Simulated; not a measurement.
A plane-wave DFT run (scalar-relativistic PAW potentials unless the input names others): input and command.

```yaml
crystal:
  lattice:
    - [4.2003560194, 0.0, 0.0]
    - [0.0, 4.2003560194, 0.0]
    - [0.0, 0.0, 4.2003560194]
  atoms:
    - { symbol: Sc, position: [0.0, 0.0, 0.0] }
    - { symbol: Sc, position: [0.5, 0.5, 0.5] }
    - { symbol: F, position: [0.0, 0.5, 0.25] }
    - { symbol: F, position: [0.0, 0.5, 0.75] }
    - { symbol: F, position: [0.25, 0.0, 0.5] }
    - { symbol: F, position: [0.75, 0.0, 0.5] }
    - { symbol: F, position: [0.5, 0.75, 0.0] }
    - { symbol: F, position: [0.5, 0.25, 0.0] }
basis:
  ecutwfc: 500
kpoints:
  mp_grid: { grid: [6, 5, 7] }
hamiltonian:
  xc: r2scan
scf:
  occupations: { method: gaussian, width: 0.02 }
  max_iter: 60
output:
  forces: true
  eigenvalues: true
  stress: true
```

```bash
dft run input.yaml --threads 1 --pin off --max-ram 2560MiB --backend cpu --events-out ev --progress --plain --runs-dir out
```

Abridged log:
```
Warning: crystal.symmetry: narrowed to the stabiliser of the k-point mesh — unitary ops 48 → 8; excluded 40 operations that carry a point of the 6×5×7 mesh (shift [0, 0, 0]) off the mesh (the run samples exactly the mesh kpoints.mp_grid names, as under crystal.symmetry.detect: false, and its converged state has the mesh's symmetry, not the crystal's; ε∞, the Born charges and the force constants of a linear response (`dielectric:` by the response, `phonons.method: dfpt`) are averaged over those of the crystal's operations that the state keeps within a tolerance, where `mesh_tensors`, `unaverage ...
Pseudopotentials: kind: paw
Pseudopotential: Sc, paw, valence charge 11, recommended cutoff 500 eV (meta_gga)
Pseudopotential: F, paw, valence charge 7, recommended cutoff 500 eV (meta_gga)
Functional definition: r2SCAN
Crystal: 8 atoms, lattice volume = 74.107 Å³
Basis set: ecut = 500 eV, 1863 PW (Γ), exchange–correlation on 128×128×128 points (64 copies of the dense FFT grid, shifted against one another)
Bands: 40, of which v1, the nominal top of the filled ones, is band 32 counted from 1 (31 counted from 0)
Symmetry: 8 space group operations
k-points: 48 of 210
Initial density: superposition of atomic densities (neutral atoms: chi_scale 0, normalization atom), corrected by the library's trained network
Initial wavefunctions: pseudopotential atomic-orbital guess
Functional: x = r2scan, c = r2scan; τ floored in thin density (d = 2e-4 eV/Å³)
SCF iter   1: F=—  HF=-9151.881378 eV  |F-HF|=—  |Δ(HF+E_count)|=         —  Δρ=2.41e-2  dr2=5.05e-1  dr2_τ=2.98e-1  ethr=1.77e-3  ⟨swp⟩=6.0  Hψ=7682  notcnv=0
SCF iter   2: F=—  HF=-9151.913649 eV  |F-HF|=—  |Δ(HF+E_count)|=   3.23e-2  Δρ=8.39e-3  dr2=3.70e-2  dr2_τ=7.92e-3  ethr=7.89e-4  ⟨swp⟩=3.7  Hψ=3925  notcnv=0  defer=138
SCF iter   3: F=—  HF=-9151.903586 eV  |F-HF|=—  |Δ(HF+E_count)|=   1.01e-2  Δρ=3.24e-3  dr2=5.97e-3  dr2_τ=6.83e-4  ethr=5.78e-5  ⟨swp⟩=2.9  Hψ=3508  notcnv=0  defer=90
automatic band count: iteration 3 solves 39 bands in place of 40: the levels show a gap, and the empty bands left out lie too high to hold charge; the band table lists the bands solved (type scf.n_extra_bands for more)
SCF iter   4: F=—  HF=-9151.902084 eV  |F-HF|=—  |Δ(HF+E_count)|=   1.50e-3  Δρ=6.81e-4  dr2=1.70e-4  dr2_τ=4.59e-5  ethr=9.33e-6  ⟨swp⟩=2.0  Hψ=2989  notcnv=0  defer=90
SCF iter   5: F=—  HF=-9151.902148 eV  |F-HF|=—  |Δ(HF+E_count)|=   6.38e-5  Δρ=1.07e-4  dr2=5.63e-6  dr2_τ=1.02e-6  ethr=2.66e-7  ⟨swp⟩=2.1  Hψ=3464  notcnv=0  defer=90
SCF iter   6: F=—  HF=-9151.902149 eV  |F-HF|=—  |Δ(HF+E_count)|=   1.57e-6  Δρ=2.02e-5  dr2=2.45e-7  dr2_τ=1.69e-8  ethr=8.79e-9  ⟨swp⟩=2.0  Hψ=3262  notcnv=0  defer=90
SCF iter   7: F=-9151.902149 eV  HF=-9151.902149 eV  |F-HF|=1.99e-8  |Δ(HF+E_count)|=   9.09e-9  Δρ=6.85e-6  dr2=2.54e-8  dr2_τ=2.05e-9  ethr=1.56e-10  ⟨swp⟩=8.1  Hψ=6965  notcnv=0
SCF 1 converged in 7 iterations: F = -9151.902149 eV  dr2 = 2.54e-8
SCF converged after 7 iterations
Free energy (F): -9151.902149 eV
Harris-Foulkes:  -9151.902149 eV  (|F-HF|=1.99e-8)
Internal energy: -9151.902149 eV  (E = F + TS)
E sigma→0 (E₀):  -9151.902149 eV
Fermi energy:    10.594400 eV
--- Forces (eV/Å), atoms counted from 1 ---
  atom   1  Sc     0.00000000     0.00000000     0.00000000
  atom   2  Sc     0.00000000     0.00000000     0.00000000
  atom   3  F      0.00000000     0.00000000     0.00000239
  atom   4  F      0.00000000     0.00000000    -0.00000239
  atom   5  F     -0.00001685     0.00000000     0.00000000
  atom   6  F      0.00001685     0.00000000     0.00000000
  atom   7  F      0.00000000     0.00000434     0.00000000
  atom   8  F      0.00000000    -0.00000434     0.00000000
--- Stress (GPa, compression-positive) ---
       -0.027799       0.000000       0.000000
        0.000000      -0.026373       0.000000
        0.000000       0.000000      -0.029198
  P = ⅓ Tr σ = -0.0278 GPa (-0.278 kbar)
```

One setting here is unusual or wrong in general: a mesh that breaks the symmetry (kpoints.mp_grid.grid: [6, 6, 6] → [6, 5, 7]). For this cell it did little harm to the result: the run converged in 7 SCF iterations with an energy at zero smearing 0.01 meV/atom below the reference's, pressure -0.03 GPa, largest force 0.000 eV/Å, gap on the mesh 3.39 eV. The program drops the symmetry operations that the mesh breaks, which leaves more k-points to solve, 48 here. A reference run on usual settings, whose relaxation ended at this geometry, converged, and the end of its own relaxation has pressure -0.03 GPa, largest force 0.000 eV/Å, gap on the mesh 3.34 eV.

The run took 18 s on 1 thread of Arm Neoverse V1 (shared host), peak memory 0.54 GiB.